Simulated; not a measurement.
Gap and volume across the rocksalt alloy of MgO and ZnO

Calculated with an electronic-structure code (density functional theory, PAW, plane waves); no spin–orbit coupling unless a column names it. Quasirandom and random supercells of 64 atoms; x is the share of ZnO. The table shows one arrangement for each x. Volume and atoms (shape held) relaxed with PBEsol at the single k point (¼, ¼, ¼) without its symmetry partners; gaps are single points at Γ of the supercell, onto which other points of the small cell's zone fold.

At some x further arrangements ran; their HSE06 gaps differ by up to 0.26 eV.

The gaps don't lie on a smooth curve: single arrangements scatter, and the lowest gap can change character along the series.

A dash: not run, or no gap in that cell.

| x | volume per atom (Å³) | r²SCAN gap (eV) | HSE06 gap (eV) |
| --- | --- | --- | --- |
| 0.062 | 9.38 | – | 6.20 |
| 0.125 | 9.40 | 4.39 | 5.50 |
| 0.188 | 9.42 | 3.92 | 5.04 |
| 0.250 | 9.44 | – | 4.85 |
| 0.312 | 9.46 | – | 4.70 |
| 0.375 | 9.49 | 3.33 | 4.48 |
| 0.438 | 9.51 | – | 4.07 |
| 0.562 | 9.55 | 2.61 | 3.78 |
| 0.625 | 9.58 | – | 3.57 |
| 0.688 | 9.60 | 2.19 | 3.37 |
| 0.750 | 9.62 | – | 3.29 |
| 0.812 | 9.64 | 1.94 | 3.13 |
| 0.875 | 9.66 | 1.87 | 3.06 |
| 0.938 | 9.68 | 1.68 | 2.88 |

Q: Cells of this size of pure MgO and ZnO have HSE06 gaps of 6.48 and 2.77 eV. What bowing b fits E(x) = (1 − x)E₀ + xE₁ − b·x(1 − x) to the rows shown?

A: With Δ the straight line less the computed gap and w = x(1 − x):

```
    x  line (eV)  Δ (eV)      w
0.062       6.25    0.05  0.058
0.125       6.02    0.52  0.109
0.188       5.78    0.74  0.153
0.250       5.55    0.70  0.188
0.312       5.32    0.62  0.215
0.375       5.09    0.61  0.234
0.438       4.86    0.79  0.246
0.562       4.39    0.61  0.246
0.625       4.16    0.59  0.234
0.688       3.93    0.56  0.215
0.750       3.70    0.41  0.188
0.812       3.47    0.34  0.153
0.875       3.23    0.17  0.109
0.938       3.00    0.12  0.058
```

Least squares gives b = ΣwΔ/Σw² = 1.338/0.471 = 2.84 eV, with a residual of 0.13 eV (rms). One constant b describes the series badly: the bowing depends on x, the lowest gap changes character along the series, or single arrangements scatter.

r²SCAN lies 1.16 eV under HSE06 on average here.

Replacing Mg by Zn narrows the HSE06 gap at every step, from 6.20 to 2.88 eV, while the volume per atom grows only from 9.38 to 9.68 Å³. Such a small expansion, expected from the similar cation radii, can account for only a minor part of the narrowing; the rest is chemical. Zn 4s states lie lower than Mg 3s and pull down the conduction band edge, while filled Zn 3d states push O 2p levels up. In ideal rocksalt, inversion symmetry forbids this p–d repulsion at Γ but allows it elsewhere in the zone, and alloy disorder relaxes the restriction.

The downward deviation from linearity is mostly larger on the Mg-rich side, though the most dilute pair, x = 0.062 and 0.938, breaks this pattern. This suggests that modest Zn contents already introduce much of the band-edge change. The MgO gap of 6.48 eV is well below experiment, probably because the fixed exchange fraction is too small for so weakly screening an oxide. At ambient pressure the Zn-rich alloys are stable as wurtzite, not rocksalt, so the Zn-rich rows describe a high-pressure or metastable form.

Time and hardware: 50 timed runs behind this (inputs of 64 atoms) took 2.2 s to 5 min of wall time each (median 16 s), on 7 to 32 threads of Arm Neoverse V2 (where recorded), plus one NVIDIA GB200 or GB300 GPU for 21 of the runs. For example: PBE single point, 2.2 s on one NVIDIA GB300 GPU, with 32 threads; r2SCAN single point (12 runs), 2.5 to 21 s each on 7 to 32 threads, plus one NVIDIA GB200 or GB300 GPU for 5 of the runs; HSE06 single point (18 runs), 7.7 s to 5 min each on 7 to 32 threads, plus one NVIDIA GB200 or GB300 GPU for 7 of the runs. Launch command of the longest: `dft run in.yaml --threads 7 --pin off --max-ram 26600MiB --runs-dir r --events-out ev --progress --plain`. Each time covers all that its run computed. Some hosts were shared, and the program was a development build.
